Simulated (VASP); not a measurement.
A run of VASP 6.6.1:

Contents of INCAR:

```
PREC     = Accurate       # precision mode
ENCUT    = 520            # plane-wave cutoff, eV
EDIFF    = 1E-6           # SCF threshold, eV
ISMEAR   = 0              # smearing method
SIGMA    = 0.1            # smearing width, eV
LREAL    = Auto         
LASPH    = T              # aspherical terms in the spheres
NELM     = 100            # most SCF steps
ALGO     = Fast           # electronic algorithm
ISIF     = 2              # what is computed and relaxed
LWAVE    = F              # write WAVECAR
LCHARG   = F              # write CHGCAR
GGA      = PE             # functional
ISYM     = 0            
NBANDS   = 68             # bands
```

The input KPOINTS:

```
Automatic mesh
0
Gamma
  3 3 3
```

POSCAR

```
Hf8C4N3
1.0
   -6.5210818423     -0.0001670179      0.0001897097
   -3.2603962794      5.6474864562      0.0000786206
   -3.2603377422      1.8824551253     -5.3014804344
Hf C N
8 4 3
Direct
    0.2443861530      0.7432625813      0.7556567487
    0.2443840526      0.2538451160      0.7556574030
    0.7549546166      0.7432689319      0.7556593628
    0.7479131553      0.2467790637      0.7556800622
    0.7553352727      0.2542329551      0.2439228586
    0.7553362947      0.7436513918      0.2439225382
    0.2447659117      0.2542268293      0.2439203132
    0.2518137767      0.7507126023      0.2438974804
    0.4998567572      0.9987492360     -0.0002099154
    0.4998548668      0.4987508223     -0.0002070667
    0.9998535996     -0.0012509281     -0.0002062778
    0.9998609898      0.4987467993      0.9997901339
   -0.0001441763      0.4987500277      0.4997914798
    0.9998542171     -0.0012501810      0.4997937385
    0.4998570834      0.4987492098      0.4997905932
```

Potentials or basis: VASP PAW PBE potentials, release 64 (Hf_pv, C, N).

Launch:

```bash
$ cat potpaw_PBE.64/Hf_pv/POTCAR potpaw_PBE.64/C/POTCAR potpaw_PBE.64/N/POTCAR > POTCAR
$ mpirun -np 1 vasp_std > vasp.out
```

Hardware: 1 thread of Intel(R) Xeon(R) 6975P-C (Granite Rapids), on a shared host.

How long does it take, and how much memory?

Wall time 3.5 min on 1 thread of Intel(R) Xeon(R) 6975P-C (Granite Rapids), with other jobs on the host, peak memory 0.38 GiB. Counts: scf iterations 16, k points 14.
